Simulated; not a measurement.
# ZrP2H2O6: a short molecular-dynamics run

What does ZrP2H2O6 do over 40 steps of 0.25 fs under a Nosé-Hoover thermostat at 1200 K? The cell is a slab of 11 atoms, taken as it stands, without a relaxation.

All numbers below are computed with an electronic-structure code (DFT PBE, plane waves, PAW, scalar-relativistic, no spin polarisation).

### Step 1. Starting point

The cell holds 11 atoms (H2O6P2Zr): a = 5.346 Å, b = 5.490 Å, c = 15.752 Å, α = 90.00°, β = 90.00°, γ = 90.23°.

Structure file:

```
P Zr H O
1.0
     5.34558    0.00000    0.00000
    -0.02237    5.48952    0.00000
     0.00000    0.00000   15.75236
P Zr H O
2 1 2 6
Direct
  0.25229 0.31020 0.24478
  0.25909 0.71956 0.05575
  0.75717 0.98912 0.14835
  0.24339 0.55827 0.24158
  0.26130 0.44535 0.05008
  0.49958 0.21438 0.20686
  0.01717 0.21765 0.20841
  0.74857 0.19880 0.04717
  0.01561 0.79746 0.09104
  0.51838 0.79904 0.09190
  0.76986 0.80041 0.26254
```

### Step 2. Dynamics

input.yaml

```yaml
crystal:
  lattice:
    - [5.345582, 0.0, 0.0]
    - [-0.022375, 5.489522, 0.0]
    - [0.0, 0.0, 15.752359]
  atoms:
    - { symbol: P, position: [0.252287, 0.310198, 0.244783] }
    - { symbol: P, position: [0.259093, 0.71956, 0.055747] }
    - { symbol: Zr, position: [0.757174, 0.98912, 0.148355] }
    - { symbol: H, position: [0.243386, 0.558273, 0.241582] }
    - { symbol: H, position: [0.261299, 0.445352, 0.050084] }
    - { symbol: O, position: [0.499584, 0.214376, 0.20686] }
    - { symbol: O, position: [0.017175, 0.217652, 0.208405] }
    - { symbol: O, position: [0.748573, 0.198797, 0.047168] }
    - { symbol: O, position: [0.015614, 0.79746, 0.091039] }
    - { symbol: O, position: [0.518382, 0.799036, 0.091895] }
    - { symbol: O, position: [0.769856, 0.800408, 0.262543] }
kpoints:
  mp_grid: { grid: [3, 3, 1] }
magnetization:
  spin_polarized: false
scf:
  occupations: { method: gaussian, width: 0.1 }
hamiltonian:
  pseudopotentials: { kind: paw }
  xc: pbe
basis:
  ecutwfc: 420
md:
  timestep: 0.25
  n_steps: 40
  ensemble: nvt_nose_hoover
  temperature: 1200.0
  initial_velocities: maxwell_boltzmann
  seed: 321832
```

Run with:

```bash
> dft run input.yaml --threads 2 --pin off --max-ram 2560MiB --backend cpu --events-out ev --progress --plain --runs-dir out
```

The log of the run:

```text
Warning: md: disabling space-group detection — thermal motion breaks the input geometry's symmetry, so no spatial operation reduces the k-mesh or symmetrises the density; time reversal is kept, so that k and −k are solved as one point where they differ and the mesh holds both, and exact exchange and, on two spinor components, a DFT+U term hold to it where the run has them: on two components no moment then forms, and a state that bears one, which a typed moment (crystal.atoms[].spin; refused beside efield: under a hybrid functional) reaches, can lie lower, under hf by electronvolts; crystal.symmetry.detect: false (a key that needs symmetry detection or time reversal refuses this as the deck is read) with time_reversal: false beside it drops time reversal too
Warning: RAYON_NUM_THREADS=2 ignored (pool sized by the plan → 2); use --threads N
Engine: dft, aarch64-unknown-linux-gnu
Pseudopotentials: kind: paw
Pseudopotential: P, paw, valence charge 5, recommended cutoff 420 eV (normal), P.paw
Pseudopotential: Zr, paw, valence charge 12, recommended cutoff 420 eV (normal), Zr.paw
Pseudopotential: H, paw, valence charge 1, recommended cutoff 420 eV (normal), H.paw
Pseudopotential: O, paw, valence charge 6, recommended cutoff 420 eV (normal), O.paw
Functional definition: PBE
  parameter kappa = 0.804
  parameter beta = 0.06672455060314922
  exchange = pbe_x(kappa = kappa, mu = beta*pi^2/3)
  correlation = pbe_c(beta = beta)
Crystal: 11 atoms, lattice volume = 462.248 Å³
Basis set: ecut = 420 eV, 9007 PW (Γ), exchange–correlation on 72×80×216 points (8 copies of the dense FFT grid, shifted against one another)
Bands: 41, of which v1, the nominal top of the filled ones, is band 30 counted from 1 (29 counted from 0)
Symmetry: 1 space group operations
k-points: 5 of 9 (time reversal used)
Non-local potential: P, projectors of the file, l = 0: 2, l = 1: 2, l = 2: 2
Non-local potential: Zr, projectors of the file, l = 0: 3, l = 1: 2, l = 2: 2, l = 3: 2
Non-local potential: H, projectors of the file, l = 0: 2, l = 1: 1
Non-local potential: O, projectors of the file, l = 0: 2, l = 1: 2, l = 2: 1
PAW form: soft (Blöchl's): semilocal exchange-correlation on the pseudo side does not see the compensation charge
PAW one-centre angular grid: P, 110 points (default); XC on 64 Gauss nodes
PAW one-centre angular grid: Zr, 590 points (default); XC on 64 Gauss nodes
PAW one-centre angular grid: H, 110 points (default); XC on 64 Gauss nodes
PAW one-centre angular grid: O, 110 points (default); XC on 64 Gauss nodes
Initial density: superposition of atomic densities (neutral atoms: chi_scale 0, normalization atom), corrected by the library's trained network
Initial wavefunctions: pseudopotential atomic-orbital guess
Functional: x = pbe(κ = 0.804, μ = 0.2195149727645171), c = pbe(β = 0.06672455060314922)
SCF iter   1: F=—  HF=-9127.743553 eV  |F-HF|=—  |Δ(HF+E_count)|=         —  Δρ=1.43e-2  dr2=1.76e0  ethr=1.77e-3  ⟨swp⟩=7.4  Hψ=1155  notcnv=0  defer=18
preconditioner: auto → LDOS  [insulator: Δε(μ)=0.260 eV  Ē_g=9.898 eV  σ=0.100 eV  W_gap=0.93  n_scr=56 (ndim 8)  ℏωp=11.5 eV  f_vac=0.628  D(μ)=2.58/eV (n_scr^D=4)  ε∞_Penn≈2.3  β→1.0]
SCF iter   2: F=—  HF=-9127.708076 eV  |F-HF|=—  |Δ(HF+E_count)|=   3.55e-2  Δρ=2.04e-2  dr2=2.58e0  ethr=1.77e-3  ⟨swp⟩=2.8  Hψ=286  notcnv=0  defer=16
SCF iter   3: F=—  HF=-9127.666991 eV  |F-HF|=—  |Δ(HF+E_count)|=   4.11e-2  Δρ=3.82e-3  dr2=1.01e-1  ethr=1.77e-3  ⟨swp⟩=2.2  Hψ=217  notcnv=0  defer=16
SCF iter   4: F=—  HF=-9127.666292 eV  |F-HF|=—  |Δ(HF+E_count)|=   6.99e-4  Δρ=2.12e-3  dr2=2.92e-2  ethr=1.68e-4  ⟨swp⟩=1.8  Hψ=251  notcnv=0  defer=17
SCF iter   5: F=—  HF=-9127.668556 eV  |F-HF|=—  |Δ(HF+E_count)|=   2.26e-3  Δρ=2.21e-3  dr2=4.24e-2  ethr=4.87e-5  ⟨swp⟩=2.0  Hψ=204  notcnv=0  defer=17
SCF iter   6: F=—  HF=-9127.666769 eV  |F-HF|=—  |Δ(HF+E_count)|=   1.79e-3  Δρ=1.23e-3  dr2=6.35e-3  ethr=4.87e-5  ⟨swp⟩=1.8  Hψ=212  notcnv=0  defer=17
SCF iter   7: F=—  HF=-9127.668585 eV  |F-HF|=—  |Δ(HF+E_count)|=   1.82e-3  Δρ=1.06e-3  dr2=1.08e-2  ethr=1.06e-5  ⟨swp⟩=1.8  Hψ=208  notcnv=0  defer=17
SCF iter   8: F=—  HF=-9127.668566 eV  |F-HF|=—  |Δ(HF+E_count)|=   1.91e-5  Δρ=5.70e-4  dr2=3.01e-3  ethr=1.06e-5  ⟨swp⟩=1.2  Hψ=188  notcnv=0  defer=17
SCF iter   9: F=—  HF=-9127.668608 eV  |F-HF|=—  |Δ(HF+E_count)|=   4.15e-5  Δρ=2.26e-4  dr2=4.35e-4  ethr=5.01e-6  ⟨swp⟩=1.2  Hψ=188  notcnv=0  defer=17
SCF iter  10: F=—  HF=-9127.668621 eV  |F-HF|=—  |Δ(HF+E_count)|=   1.36e-5  Δρ=7.17e-5  dr2=3.86e-5  ethr=7.25e-7  ⟨swp⟩=1.6  Hψ=199  notcnv=0  defer=17
SCF iter  11: F=—  HF=-9127.668636 eV  |F-HF|=—  |Δ(HF+E_count)|=   1.45e-5  Δρ=4.07e-5  dr2=1.32e-5  ethr=6.43e-8  ⟨swp⟩=2.0  Hψ=228  notcnv=0  defer=17
SCF iter  12: F=—  HF=-9127.668642 eV  |F-HF|=—  |Δ(HF+E_count)|=   6.24e-6  Δρ=2.55e-5  dr2=5.61e-6  ethr=2.20e-8  ⟨swp⟩=1.2  Hψ=188  notcnv=0  defer=17
SCF iter  13: F=—  HF=-9127.668738 eV  |F-HF|=—  |Δ(HF+E_count)|=   9.60e-5  Δρ=9.61e-6  dr2=8.68e-7  ethr=9.35e-9  ⟨swp⟩=1.6  Hψ=204  notcnv=0  defer=17
SCF iter  14: F=—  HF=-9127.668738 eV  |F-HF|=—  |Δ(HF+E_count)|=   2.16e-7  Δρ=6.77e-6  dr2=4.09e-7  ethr=1.45e-9  ⟨swp⟩=1.6  Hψ=195  notcnv=0  defer=17
SCF iter  15: F=—  HF=-9127.668738 eV  |F-HF|=—  |Δ(HF+E_count)|=   1.86e-8  Δρ=2.94e-6  dr2=5.97e-8  ethr=6.81e-10  ⟨swp⟩=1.4  Hψ=189  notcnv=0  defer=17
SCF iter  16: F=-9127.668739 eV  HF=-9127.668739 eV  |F-HF|=1.01e-7  |Δ(HF+E_count)|=   1.72e-7  Δρ=1.10e-6  dr2=7.64e-9  ethr=1.83e-11  ⟨swp⟩=3.6  Hψ=724  notcnv=0
SCF 1 converged in 16 iterations: F = -9127.668739 eV  dr2 = 7.64e-9
md step     0: t =     0.00 fs  T =  1200.0 K  F+E_penalty+E_count = -9127.66873872 eV  E_kin = 1.551120 eV  conserved = -9126.11761873 eV  (16 SCF iters)
Initial density: handed on by an earlier stage of this run
Initial wavefunctions: those handed on with the density
iter 1 solved again at ethr=1.63e-5 eV; its pass at ethr=3.10e-3 eV (dr2=9.77e-3 eV) is discarded
SCF iter   1: F=—  HF=-9127.700730 eV  |F-HF|=—  |Δ(HF+E_count)|=         —  Δρ=1.15e-3  dr2=9.84e-3  ethr=1.63e-5  ⟨swp⟩=3.0  Hψ=854  notcnv=0
preconditioner: auto → LDOS  [insulator: Δε(μ)=0.145 eV  Ē_g=9.894 eV  σ=0.100 eV  W_gap=0.70  n_scr=56 (ndim 8)  ℏωp=11.5 eV  f_vac=0.628  D(μ)=8.70/eV (n_scr^D=56)  ε∞_Penn≈2.3  β→1.0]
SCF iter   2: F=—  HF=-9127.699543 eV  |F-HF|=—  |Δ(HF+E_count)|=   1.19e-3  Δρ=6.58e-4  dr2=2.10e-3  ethr=1.63e-5  ⟨swp⟩=2.4  Hψ=217  notcnv=0
SCF iter   3: F=—  HF=-9127.699945 eV  |F-HF|=—  |Δ(HF+E_count)|=   4.02e-4  Δρ=6.80e-4  dr2=3.27e-3  ethr=3.50e-6  ⟨swp⟩=3.0  Hψ=323  notcnv=0
SCF iter   4: F=—  HF=-9127.699962 eV  |F-HF|=—  |Δ(HF+E_count)|=   1.72e-5  Δρ=1.43e-4  dr2=8.35e-5  ethr=3.50e-6  ⟨swp⟩=1.8  Hψ=211  notcnv=0
SCF iter   5: F=—  HF=-9127.699978 eV  |F-HF|=—  |Δ(HF+E_count)|=   1.51e-5  Δρ=9.76e-5  dr2=7.33e-5  ethr=1.39e-7  ⟨swp⟩=2.6  Hψ=314  notcnv=0
SCF iter   6: F=—  HF=-9127.699977 eV  |F-HF|=—  |Δ(HF+E_count)|=   6.32e-7  Δρ=6.69e-5  dr2=3.50e-5  ethr=1.22e-7  ⟨swp⟩=1.4  Hψ=208  notcnv=0
SCF iter   7: F=—  HF=-9127.699985 eV  |F-HF|=—  |Δ(HF+E_count)|=   8.38e-6  Δρ=2.94e-5  dr2=7.28e-6  ethr=5.84e-8  ⟨swp⟩=1.6  Hψ=211  notcnv=0
SCF iter   8: F=—  HF=-9127.700080 eV  |F-HF|=—  |Δ(HF+E_count)|=   9.45e-5  Δρ=1.38e-5  dr2=1.65e-6  ethr=1.21e-8  ⟨swp⟩=1.4  Hψ=214  notcnv=0
SCF iter   9: F=—  HF=-9127.700080 eV  |F-HF|=—  |Δ(HF+E_count)|=   2.76e-7  Δρ=6.34e-6  dr2=3.61e-7  ethr=2.75e-9  ⟨swp⟩=2.0  Hψ=262  notcnv=0
SCF iter  10: F=—  HF=-9127.700080 eV  |F-HF|=—  |Δ(HF+E_count)|=   3.19e-7  Δρ=3.93e-6  dr2=1.20e-7  ethr=6.01e-10  ⟨swp⟩=1.6  Hψ=209  notcnv=0
SCF iter  11: F=—  HF=-9127.700081 eV  |F-HF|=—  |Δ(HF+E_count)|=   5.64e-7  Δρ=2.33e-6  dr2=5.23e-8  ethr=2.00e-10  ⟨swp⟩=1.6  Hψ=222  notcnv=0
SCF iter  12: F=-9127.700081 eV  HF=-9127.700081 eV  |F-HF|=6.77e-8  |Δ(HF+E_count)|=   7.29e-8  Δρ=8.56e-7  dr2=3.41e-9  ethr=1.83e-11  ⟨swp⟩=3.6  Hψ=691  notcnv=0
SCF 2 converged in 12 iterations: F = -9127.700081 eV  dr2 = 3.41e-9
md step     1: t =     0.25 fs  T =  1224.2 K  F+E_penalty+E_count = -9127.70008117 eV  E_kin = 1.582409 eV  conserved = -9126.11767244 eV  (12 SCF iters)
iter 1 solved again at ethr=1.69e-5 eV; its pass at ethr=3.10e-3 eV (dr2=1.01e-2 eV) is discarded
```

### Step 3. The output, continued

Output, continued:

```text
SCF iter   1: F=—  HF=-9127.734153 eV  |F-HF|=—  |Δ(HF+E_count)|=         —  Δρ=1.17e-3  dr2=1.02e-2  ethr=1.69e-5  ⟨swp⟩=2.0  Hψ=793  notcnv=0
preconditioner: auto → LDOS  [insulator: Δε(μ)=0.147 eV  Ē_g=9.897 eV  σ=0.100 eV  W_gap=0.70  n_scr=56 (ndim 8)  ℏωp=11.5 eV  f_vac=0.628  D(μ)=8.66/eV (n_scr^D=56)  ε∞_Penn≈2.3  β→1.0]
SCF iter   2: F=—  HF=-9127.732938 eV  |F-HF|=—  |Δ(HF+E_count)|=   1.22e-3  Δρ=6.50e-4  dr2=2.04e-3  ethr=1.69e-5  ⟨swp⟩=2.8  Hψ=257  notcnv=0
SCF iter   3: F=—  HF=-9127.733378 eV  |F-HF|=—  |Δ(HF+E_count)|=   4.40e-4  Δρ=7.06e-4  dr2=3.55e-3  ethr=3.40e-6  ⟨swp⟩=2.4  Hψ=335  notcnv=0
SCF iter   4: F=—  HF=-9127.733341 eV  |F-HF|=—  |Δ(HF+E_count)|=   3.73e-5  Δρ=1.28e-4  dr2=7.31e-5  ethr=3.40e-6  ⟨swp⟩=2.0  Hψ=212  notcnv=0
SCF iter   5: F=—  HF=-9127.733367 eV  |F-HF|=—  |Δ(HF+E_count)|=   2.62e-5  Δρ=9.04e-5  dr2=6.13e-5  ethr=1.22e-7  ⟨swp⟩=2.2  Hψ=261  notcnv=0
SCF iter   6: F=—  HF=-9127.733371 eV  |F-HF|=—  |Δ(HF+E_count)|=   3.72e-6  Δρ=7.27e-5  dr2=4.20e-5  ethr=1.02e-7  ⟨swp⟩=1.6  Hψ=219  notcnv=0
SCF iter   7: F=—  HF=-9127.733373 eV  |F-HF|=—  |Δ(HF+E_count)|=   2.47e-6  Δρ=3.50e-5  dr2=1.02e-5  ethr=7.00e-8  ⟨swp⟩=1.6  Hψ=215  notcnv=0
SCF iter   8: F=—  HF=-9127.733470 eV  |F-HF|=—  |Δ(HF+E_count)|=   9.63e-5  Δρ=1.65e-5  dr2=2.36e-6  ethr=1.70e-8  ⟨swp⟩=1.6  Hψ=213  notcnv=0
SCF iter   9: F=—  HF=-9127.733471 eV  |F-HF|=—  |Δ(HF+E_count)|=   9.05e-7  Δρ=6.54e-6  dr2=3.66e-7  ethr=3.93e-9  ⟨swp⟩=2.0  Hψ=236  notcnv=0
SCF iter  10: F=—  HF=-9127.733471 eV  |F-HF|=—  |Δ(HF+E_count)|=   5.11e-7  Δρ=4.47e-6  dr2=1.75e-7  ethr=6.10e-10  ⟨swp⟩=1.6  Hψ=212  notcnv=0
SCF iter  11: F=—  HF=-9127.733472 eV  |F-HF|=—  |Δ(HF+E_count)|=   6.35e-7  Δρ=2.36e-6  dr2=5.66e-8  ethr=2.91e-10  ⟨swp⟩=1.6  Hψ=208  notcnv=0
SCF iter  12: F=-9127.733472 eV  HF=-9127.733472 eV  |F-HF|=4.73e-8  |Δ(HF+E_count)|=   5.81e-8  Δρ=1.01e-6  dr2=6.59e-9  ethr=1.83e-11  ⟨swp⟩=3.8  Hψ=699  notcnv=0
SCF 3 converged in 12 iterations: F = -9127.733472 eV  dr2 = 6.59e-9
md step     2: t =     0.50 fs  T =  1250.0 K  F+E_penalty+E_count = -9127.73347185 eV  E_kin = 1.615744 eV  conserved = -9126.11772752 eV  (12 SCF iters)
[... from here on, the SCF cycles and remarks between the steps are left out ...]
md step     3: t =     0.75 fs  T =  1276.7 K  F+E_penalty+E_count = -9127.76804290 eV  E_kin = 1.650260 eV  conserved = -9126.11778124 eV  (12 SCF iters)
md step     4: t =     1.00 fs  T =  1303.7 K  F+E_penalty+E_count = -9127.80294302 eV  E_kin = 1.685107 eV  conserved = -9126.11783168 eV  (12 SCF iters)
md step     5: t =     1.25 fs  T =  1330.3 K  F+E_penalty+E_count = -9127.83737056 eV  E_kin = 1.719484 eV  conserved = -9126.11787712 eV  (3 SCF iters)
md step     6: t =     1.50 fs  T =  1355.9 K  F+E_penalty+E_count = -9127.87059663 eV  E_kin = 1.752664 eV  conserved = -9126.11791671 eV  (3 SCF iters)
md step     7: t =     1.75 fs  T =  1380.2 K  F+E_penalty+E_count = -9127.90197811 eV  E_kin = 1.784001 eV  conserved = -9126.11795064 eV  (3 SCF iters)
md step     8: t =     2.00 fs  T =  1402.6 K  F+E_penalty+E_count = -9127.93096191 eV  E_kin = 1.812943 eV  conserved = -9126.11797916 eV  (3 SCF iters)
md step     9: t =     2.25 fs  T =  1422.7 K  F+E_penalty+E_count = -9127.95708225 eV  E_kin = 1.839022 eV  conserved = -9126.11800293 eV  (2 SCF iters)
md step    10: t =     2.50 fs  T =  1440.4 K  F+E_penalty+E_count = -9127.97995342 eV  E_kin = 1.861852 eV  conserved = -9126.11802245 eV  (12 SCF iters)
md step    11: t =     2.75 fs  T =  1455.3 K  F+E_penalty+E_count = -9127.99926037 eV  E_kin = 1.881116 eV  conserved = -9126.11803822 eV  (3 SCF iters)
md step    12: t =     3.00 fs  T =  1467.2 K  F+E_penalty+E_count = -9128.01474916 eV  E_kin = 1.896559 eV  conserved = -9126.11805091 eV  (3 SCF iters)
md step    13: t =     3.25 fs  T =  1476.1 K  F+E_penalty+E_count = -9128.02621899 eV  E_kin = 1.907981 eV  conserved = -9126.11806096 eV  (3 SCF iters)
md step    14: t =     3.50 fs  T =  1481.7 K  F+E_penalty+E_count = -9128.03351695 eV  E_kin = 1.915228 eV  conserved = -9126.11806866 eV  (4 SCF iters)
md step    15: t =     3.75 fs  T =  1484.0 K  F+E_penalty+E_count = -9128.03653620 eV  E_kin = 1.918193 eV  conserved = -9126.11807367 eV  (3 SCF iters)
md step    16: t =     4.00 fs  T =  1482.9 K  F+E_penalty+E_count = -9128.03521769 eV  E_kin = 1.916817 eV  conserved = -9126.11807572 eV  (2 SCF iters)
md step    17: t =     4.25 fs  T =  1478.5 K  F+E_penalty+E_count = -9128.02955526 eV  E_kin = 1.911096 eV  conserved = -9126.11807439 eV  (3 SCF iters)
md step    18: t =     4.50 fs  T =  1470.7 K  F+E_penalty+E_count = -9128.01960342 eV  E_kin = 1.901084 eV  conserved = -9126.11806886 eV  (3 SCF iters)
md step    19: t =     4.75 fs  T =  1459.8 K  F+E_penalty+E_count = -9128.00548699 eV  E_kin = 1.886907 eV  conserved = -9126.11805840 eV  (3 SCF iters)
md step    20: t =     5.00 fs  T =  1445.7 K  F+E_penalty+E_count = -9127.98741133 eV  E_kin = 1.868772 eV  conserved = -9126.11804243 eV  (12 SCF iters)
md step    21: t =     5.25 fs  T =  1428.9 K  F+E_penalty+E_count = -9127.96567166 eV  E_kin = 1.846975 eV  conserved = -9126.11802053 eV  (5 SCF iters)
md step    22: t =     5.50 fs  T =  1409.5 K  F+E_penalty+E_count = -9127.94066043 eV  E_kin = 1.821910 eV  conserved = -9126.11799217 eV  (3 SCF iters)
md step    23: t =     5.75 fs  T =  1388.0 K  F+E_penalty+E_count = -9127.91287074 eV  E_kin = 1.794070 eV  conserved = -9126.11795728 eV  (4 SCF iters)
md step    24: t =     6.00 fs  T =  1364.7 K  F+E_penalty+E_count = -9127.88289507 eV  E_kin = 1.764048 eV  conserved = -9126.11791642 eV  (3 SCF iters)
md step    25: t =     6.25 fs  T =  1340.3 K  F+E_penalty+E_count = -9127.85141825 eV  E_kin = 1.732528 eV  conserved = -9126.11787048 eV  (3 SCF iters)
md step    26: t =     6.50 fs  T =  1315.4 K  F+E_penalty+E_count = -9127.81920408 eV  E_kin = 1.700274 eV  conserved = -9126.11782060 eV  (3 SCF iters)
md step    27: t =     6.75 fs  T =  1290.5 K  F+E_penalty+E_count = -9127.78707610 eV  E_kin = 1.668108 eV  conserved = -9126.11776810 eV  (2 SCF iters)
md step    28: t =     7.00 fs  T =  1266.4 K  F+E_penalty+E_count = -9127.75589302 eV  E_kin = 1.636888 eV  conserved = -9126.11771480 eV  (3 SCF iters)
md step    29: t =     7.25 fs  T =  1243.6 K  F+E_penalty+E_count = -9127.72652047 eV  E_kin = 1.607478 eV  conserved = -9126.11766289 eV  (4 SCF iters)
md step    30: t =     7.50 fs  T =  1222.9 K  F+E_penalty+E_count = -9127.69980069 eV  E_kin = 1.580718 eV  conserved = -9126.11761419 eV  (12 SCF iters)
md step    31: t =     7.75 fs  T =  1204.9 K  F+E_penalty+E_count = -9127.67652249 eV  E_kin = 1.557396 eV  conserved = -9126.11757042 eV  (4 SCF iters)
md step    32: t =     8.00 fs  T =  1190.0 K  F+E_penalty+E_count = -9127.65739354 eV  E_kin = 1.538218 eV  conserved = -9126.11753309 eV  (3 SCF iters)
md step    33: t =     8.25 fs  T =  1178.9 K  F+E_penalty+E_count = -9127.64301645 eV  E_kin = 1.523785 eV  conserved = -9126.11750338 eV  (3 SCF iters)
md step    34: t =     8.50 fs  T =  1171.7 K  F+E_penalty+E_count = -9127.63387038 eV  E_kin = 1.514575 eV  conserved = -9126.11748227 eV  (3 SCF iters)
md step    35: t =     8.75 fs  T =  1168.9 K  F+E_penalty+E_count = -9127.63029850 eV  E_kin = 1.510932 eV  conserved = -9126.11747021 eV  (4 SCF iters)
md step    36: t =     9.00 fs  T =  1170.6 K  F+E_penalty+E_count = -9127.63250137 eV  E_kin = 1.513055 eV  conserved = -9126.11746690 eV  (2 SCF iters)
md step    37: t =     9.25 fs  T =  1176.7 K  F+E_penalty+E_count = -9127.64053596 eV  E_kin = 1.521001 eV  conserved = -9126.11747232 eV  (3 SCF iters)
md step    38: t =     9.50 fs  T =  1187.3 K  F+E_penalty+E_count = -9127.65431958 eV  E_kin = 1.534687 eV  conserved = -9126.11748638 eV  (3 SCF iters)
md step    39: t =     9.75 fs  T =  1202.2 K  F+E_penalty+E_count = -9127.67363776 eV  E_kin = 1.553899 eV  conserved = -9126.11750801 eV  (2 SCF iters)
iter 1 solved again at ethr=2.72e-6 eV; its pass at ethr=3.10e-3 eV (dr2=1.63e-3 eV) is discarded
SCF iter   1: F=—  HF=-9127.698382 eV  |F-HF|=—  |Δ(HF+E_count)|=         —  Δρ=6.57e-4  dr2=1.79e-3  ethr=2.72e-6  ⟨swp⟩=3.2  Hψ=1031  notcnv=0
preconditioner: auto → LDOS  [insulator: Δε(μ)=0.124 eV  Ē_g=10.014 eV  σ=0.100 eV  W_gap=0.62  n_scr=56 (ndim 8)  ℏωp=11.5 eV  f_vac=0.627  D(μ)=10.30/eV (n_scr^D=66)  ε∞_Penn≈2.3  β→1.0]
SCF iter   2: F=—  HF=-9127.698155 eV  |F-HF|=—  |Δ(HF+E_count)|=   2.27e-4  Δρ=5.19e-4  dr2=2.04e-3  ethr=2.72e-6  ⟨swp⟩=2.0  Hψ=292  notcnv=0
SCF iter   3: F=—  HF=-9127.698097 eV  |F-HF|=—  |Δ(HF+E_count)|=   5.80e-5  Δρ=2.23e-4  dr2=3.82e-4  ethr=2.72e-6  ⟨swp⟩=1.8  Hψ=212  notcnv=0
SCF iter   4: F=—  HF=-9127.698100 eV  |F-HF|=—  |Δ(HF+E_count)|=   2.91e-6  Δρ=6.11e-5  dr2=2.66e-5  ethr=6.36e-7  ⟨swp⟩=1.4  Hψ=207  notcnv=0
SCF iter   5: F=—  HF=-9127.698058 eV  |F-HF|=—  |Δ(HF+E_count)|=   4.19e-5  Δρ=2.05e-5  dr2=2.05e-6  ethr=4.43e-8  ⟨swp⟩=2.0  Hψ=259  notcnv=0
SCF iter   6: F=—  HF=-9127.698152 eV  |F-HF|=—  |Δ(HF+E_count)|=   9.42e-5  Δρ=1.31e-5  dr2=8.25e-7  ethr=3.42e-9  ⟨swp⟩=1.2  Hψ=206  notcnv=0
SCF iter   7: F=—  HF=-9127.698154 eV  |F-HF|=—  |Δ(HF+E_count)|=   1.80e-6  Δρ=7.46e-6  dr2=2.59e-7  ethr=1.38e-9  ⟨swp⟩=2.0  Hψ=226  notcnv=0
SCF iter   8: F=—  HF=-9127.698155 eV  |F-HF|=—  |Δ(HF+E_count)|=   9.35e-7  Δρ=4.09e-6  dr2=7.62e-8  ethr=4.32e-10  ⟨swp⟩=2.2  Hψ=294  notcnv=0
SCF iter   9: F=—  HF=-9127.698155 eV  |F-HF|=—  |Δ(HF+E_count)|=   3.20e-7  Δρ=2.54e-6  dr2=3.13e-8  ethr=1.27e-10  ⟨swp⟩=2.0  Hψ=312  notcnv=0
SCF iter  10: F=—  HF=-9127.698156 eV  |F-HF|=—  |Δ(HF+E_count)|=   5.89e-8  Δρ=1.48e-6  dr2=1.38e-8  ethr=5.22e-11  ⟨swp⟩=2.0  Hψ=271  notcnv=0
SCF iter  11: F=-9127.698156 eV  HF=-9127.698156 eV  |F-HF|=2.28e-8  |Δ(HF+E_count)|=   1.32e-8  Δρ=1.06e-6  dr2=6.90e-9  ethr=1.83e-11  ⟨swp⟩=4.6  Hψ=628  notcnv=0
SCF 41 converged in 11 iterations: F = -9127.698156 eV  dr2 = 6.90e-9
md step    40: t =    10.00 fs  T =  1221.0 K  F+E_penalty+E_count = -9127.69815558 eV  E_kin = 1.578303 eV  conserved = -9126.11753623 eV  (11 SCF iters)
SCF converged after 11 iterations
Free energy (F): -9127.698156 eV
Harris-Foulkes:  -9127.698156 eV  (|F-HF|=2.28e-8)
Internal energy: -9127.646571 eV  (E = F + TS)
E sigma→0 (E₀):  -9127.672363 eV
Entropy (-TS):   -0.051585 eV (-4.690 meV/atom)
Fermi energy:    -2.456467 eV
--- Per-component energies (eV) ---
  E_band       = -829.753785
  E_kinetic    = 1569.275476
  E_local      = -19644.900736  (includes V_loc(G=0)·N_el)
  E_nonlocal   = 437.050258
  E_hartree    = 9009.232059
  E_xc         = -744.157065
  E_vxc        = -898.042633  (∫ρ·V_xc dr)
  E_paw        = -5043.091877  (= ΣΔE_a)
  E_vpaw       = -311.611346  (= ΣTr[D̂ρ^β])
  E_aug_tail   = 0.012474  (compensation charges beyond the density's cutoff)
  E_ewald      = 5288.932840
  E_smearing   = -0.051585  (= −TS)
  E_closure    = 0.000000  (closes the sum)
  Σ components = -9127.698156   (vs F -9127.698156, Δ=0.00e0)
--- Forces (eV/Å), atoms counted from 1 ---
  atom   1  P     -2.31085914     1.67051922     0.99400083
  atom   2  P     -6.23774986    -4.84467838    -5.12948179
  atom   3  Zr     0.39182907     1.25610397     1.55820926
  atom   4  H     -0.26684771    -0.54022603     0.42747731
  atom   5  H      0.31081071    -0.66204876    -0.63105352
  atom   6  O      1.65371941    -0.58162057    -0.82883202
  atom   7  O      0.33889726     1.07389036     0.28862360
  atom   8  O      0.02873294     0.02368310     0.83960098
  atom   9  O     -2.62880261     0.48603213     0.84226566
  atom  10  O      9.00580273     1.96842994     3.25779840
  atom  11  O     -0.28551897     0.14990091    -1.61859392
  max |Σ_I F_I| component: 1.48e-5 eV/Å
--- MD trajectory: 40 steps, t = 0.0 → 10.0 fs ---
  final state: T = 1221.0 K   F+E_penalty+E_count = -9127.69815558 eV   E_kin = 1.578303 eV
  conserved energy: peak-to-peak 6.088e-4 eV (5.535e-5 eV/atom) over 10.0 fs
```

It took 2 min on 2 threads of an Arm CPU, shared host; peak memory 0.66 GiB.

[end of part 1 of 2]
